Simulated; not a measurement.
# What a trial cell of HgPd relaxes into

Computed with DFT PBE, scalar-relativistic, plane waves, PAW. Cutoff 420 eV, Γ-centred k mesh, Gaussian smearing, no spin polarisation in the final step.

The start puts HgPd on the CoSn structure type (P6/mmm, No. 191), with Hg in place of Co, Pd in place of Sn, at a guessed volume.

```
CELL_PARAMETERS angstrom
5.41001 0.00000 0.00000
-2.70501 4.68521 0.00000
0.00000 0.00000 4.36490
ATOMIC_POSITIONS crystal
Hg 0.50000 0.00000 0.00000
Hg 0.50000 0.50000 0.00000
Hg 0.00000 0.50000 0.00000
Pd 0.00000 0.00000 0.00000
Pd 0.33333 0.66667 0.50000
Pd 0.66667 0.33333 0.50000
```

Cell and atoms relax at zero pressure; the relaxation can't lower the symmetry of the start. After a coarse first stage the cell is made exact in the group found at 0.06 Å.

The zero of energy is the elements' standard structures at the same level; no fitted shifts are applied.

**Question.** Which crystal results?

**Answer.** It keeps P6/mmm (No. 191). The result has the CoSn (Hg on Co sites) structure. Conventional cell: a = 5.907 Å, c = 4.369 Å. Hg is coordinated by 4 Pd at 2.77 Å, 2 Pd at 2.95 Å and 4 Hg at 2.95 Å; around Pd on Wyckoff site a (1 atom of the primitive cell) lie 6 Hg at 2.95 Å; Pd on Wyckoff site d (2 atoms of the primitive cell) is coordinated by 6 Hg at 2.77 Å.

```
Hg Pd
1.0
     5.90657    0.00000    0.00000
    -2.95328    5.11524    0.00000
     0.00000    0.00000    4.36885
Hg Pd
3 3
Direct
  0.50000 0.00000 0.00000
  0.50000 0.50000 0.00000
  0.00000 0.50000 0.00000
  0.00000 0.00000 0.00000
  0.33333 0.66667 0.50000
  0.66667 0.33333 0.50000
```

**Question.** What are its volume, energy, density and gap?

**Answer.** The volume per atom is 22.00 Å³. The density is 11.59 g/cm³, the energy over the elements is 0.18 eV/atom and the gap on the 6×6×10 mesh is 0 eV (a metal).

The final run used a 6×6×10 mesh on its 6-atom cell and 0.10 eV smearing. For metals, differences of a few meV/atom aren't resolved. Spin–orbit coupling is left out. Symmetry constrained the relaxation, so the result can be a saddle point. The steps took of the order of 4 core-minutes in all.